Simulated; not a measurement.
# Sc$_{2}$S$_{3}$: relaxed-ion elastic tensor

The calculation used DFT PBE, scalar-relativistic, plane waves, PAW. Cutoff 420 eV, 10×10×10 k-points (Γ-centred), fixed occupations. No spin polarisation.

Equilibrium structure at this level:
```yaml
crystal:
  lattice:
    - [-1.83803, 2.56819, 5.75133]
    - [1.83803, -2.56819, 5.75133]
    - [1.83803, 2.56819, -5.75133]
  atoms:
    - { symbol: Sc, position: [0.65943, 0.65943, 0.00000] }
    - { symbol: Sc, position: [0.34057, 0.34057, 0.00000] }
    - { symbol: S, position: [0.50000, 0.00000, 0.50000] }
    - { symbol: S, position: [0.18581, 0.68581, 0.50000] }
    - { symbol: S, position: [0.81419, 0.31419, 0.50000] }
```

The structure comes from a generated guess, relaxed at this level; another structure or a mixture of phases may lie lower.

Question: Give the relaxed-ion elastic constants (GPa, Voigt order xx yy zz yz xz xy, on the Cartesian axes of the cell above).

Answer:
C11 = 139.9, C12 = 28.4, C13 = 26.3, C22 = 163.2, C23 = 30.7, C33 = 78.5, C44 = 20.1, C55 = 42.4, C66 = 35.7 GPa; the others vanish.

Question: Is the crystal stable against homogeneous strain?

Answer: Yes: the least eigenvalue of the tensor is 20.1 GPa.

Question: And the moduli of a polycrystal (Hill averages)?

Answer: B = 59 GPa, G = 37 GPa, E = 91 GPa, ν = 0.24.

Time and hardware: the PBE elastic-constant run behind this (5 atoms in its input) needed 25 min (wall time) on one thread of Arm Neoverse V1, with a peak memory of 0.99 GiB. Launch command: `dft run input.yaml --threads 1 --pin off --max-ram 2560MiB --backend cpu --events-out ev --progress --plain --runs-dir out`. The host was shared, and the program was a development build.
